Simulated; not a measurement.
Input

```yaml
crystal:
  lattice:
    - [6.6195571217, 0.0, 0.0]
    - [0.0, 6.6195571217, 0.0]
    - [0.0, 0.0, 6.6195571217]
  atoms:
    - { symbol: Yb, position: [1.0, 1.0, 0.0] }
    - { symbol: Yb, position: [0.5, 0.5, 0.5] }
    - { symbol: Yb, position: [0.25, 1.0, 0.5] }
    - { symbol: Yb, position: [0.75, 1.0, 0.5] }
    - { symbol: Yb, position: [0.5, 0.25, 1.0] }
    - { symbol: Yb, position: [0.5, 0.75, 0.0] }
    - { symbol: Yb, position: [1.0, 0.5, 0.25] }
    - { symbol: Yb, position: [1.0, 0.5, 0.75] }
hamiltonian:
  xc: pbe
  pseudopotentials:
    kind: paw
    paw:
      Yb: "pseudopotentials/Yb.paw"
basis:
  ecutwfc: 420
  fft_grid_basis: typed
kpoints:
  mp_grid: { grid: [5, 5, 5], shift: [0, 0, 0] }
magnetization:
  spin_polarized: false
scf:
  occupations: { method: fermi_dirac, width: 0.1 }
```

Terminal output

```
Engine: dft, x86_64-unknown-linux-gnu
Pseudopotentials: kind: paw
Pseudopotential: Yb, paw, valence charge 24, recommended cutoff 420 eV (normal) 
Functional definition: PBE
  parameter kappa = 0.804
  parameter beta = 0.06672455060314922
  exchange = pbe_x(kappa = kappa, mu = beta*pi^2/3)
  correlation = pbe_c(beta = beta)
Crystal: 8 atoms, lattice volume = 290.059 Å³
Basis set: ecut = 420 eV, 5695 PW (Γ)
Bands: 116, of which v1, the nominal top of the filled ones, is band 96 counted from 1 (95 counted from 0)
Symmetry: 48 space group operations
Space group: Pm-3n (ITA 223), of the structure as read, at distance tolerance 6.6e-5 Å
k-points: 10 of 125
Non-local potential: Yb, projectors of the file, l = 0: 3, l = 1: 2, l = 2: 2, l = 3: 3
PAW form: soft (Blöchl's): semilocal exchange-correlation on the pseudo side does not see the compensation charge
PAW one-centre angular grid: Yb, 590 points (default); XC on 64 Gauss nodes
Initial density: superposition of atomic densities (neutral atoms: chi_scale 0, normalization atom), corrected by the library's trained network
Initial wavefunctions: pseudopotential atomic-orbital guess
Functional: x = pbe(κ = 0.804, μ = 0.2195149727645171), c = pbe(β = 0.06672455060314922)
SCF iter   1: F=—  HF=-110360.182553 eV  |F-HF|=—  |Δ(HF+E_count)|=         —  Δρ=8.71e-3  dr2=1.83e-1  ethr=1.77e-3  ⟨swp⟩=6.3  Hψ=4603  notcnv=0
SCF iter   2: F=—  HF=-110360.122104 eV  |F-HF|=—  |Δ(HF+E_count)|=   6.04e-2  Δρ=3.57e-3  dr2=3.43e-2  ethr=9.53e-5  ⟨swp⟩=2.1  Hψ=2194  notcnv=0
SCF iter   3: F=—  HF=-110360.109517 eV  |F-HF|=—  |Δ(HF+E_count)|=   1.26e-2  Δρ=1.04e-3  dr2=4.11e-3  ethr=1.79e-5  ⟨swp⟩=1.4  Hψ=1294  notcnv=0
SCF iter   4: F=—  HF=-110360.108772 eV  |F-HF|=—  |Δ(HF+E_count)|=   7.46e-4  Δρ=3.20e-4  dr2=3.72e-4  ethr=2.14e-6  ⟨swp⟩=2.0  Hψ=2121  notcnv=0
SCF iter   5: F=—  HF=-110360.108790 eV  |F-HF|=—  |Δ(HF+E_count)|=   1.81e-5  Δρ=1.73e-4  dr2=1.11e-4  ethr=1.94e-7  ⟨swp⟩=2.1  Hψ=2123  notcnv=0
SCF iter   6: F=—  HF=-110360.108778 eV  |F-HF|=—  |Δ(HF+E_count)|=   1.22e-5  Δρ=8.86e-5  dr2=3.61e-5  ethr=5.76e-8  ⟨swp⟩=2.0  Hψ=1881  notcnv=0
SCF iter   7: F=—  HF=-110360.108637 eV  |F-HF|=—  |Δ(HF+E_count)|=   1.40e-4  Δρ=2.51e-5  dr2=2.69e-6  ethr=1.88e-8  ⟨swp⟩=2.9  Hψ=2274  notcnv=0
SCF iter   8: F=—  HF=-110360.108637 eV  |F-HF|=—  |Δ(HF+E_count)|=   1.98e-7  Δρ=1.15e-5  dr2=2.06e-7  ethr=1.40e-9  ⟨swp⟩=2.0  Hψ=1794  notcnv=0
SCF iter   9: F=-110360.108637 eV  HF=-110360.108637 eV  |F-HF|=2.19e-8  |Δ(HF+E_count)|=   1.51e-7  Δρ=2.78e-6  dr2=2.53e-8  ethr=5.21e-11  ⟨swp⟩=4.0  Hψ=4026  notcnv=0
SCF 1 converged in 9 iterations: F = -110360.108637 eV  dr2 = 2.53e-8
SCF converged after 9 iterations
Free energy (F): -110360.108637 eV
Harris-Foulkes:  -110360.108637 eV  (|F-HF|=2.19e-8)
Internal energy: -110359.575252 eV  (E = F + TS)
E sigma→0 (E₀):  -110359.841945 eV
Entropy (-TS):   -0.533385 eV (-66.673 meV/atom)
Fermi energy:    10.605004 eV
--- Per-component energies (eV) ---
  E_band       = -42.206113
  E_kinetic    = 2830.394831
  E_local      = -50556.120151  (includes V_loc(G=0)·N_el)
  E_nonlocal   = 4401.435620
  E_hartree    = 21984.955449
  E_xc         = -1302.854854
  E_vxc        = -1621.882615  (∫ρ·V_xc dr)
  E_paw        = -58831.344351  (= ΣΔE_a)
  E_vpaw       = 934.046445  (= ΣTr[D̂ρ^β])
  E_aug_tail   = 0.000022  (compensation charges beyond the density's cutoff)
  E_ewald      = -28886.041820
  E_smearing   = -0.533385  (= −TS)
  E_closure    = 0.000000  (closes the sum)
  Σ components = -110360.108637   (vs F -110360.108637, Δ=0.00e0)
```

Cost: the run behind this (8 atoms in its input) took 15 s (wall time) on 2 threads (processor not recorded). The program was a development build.
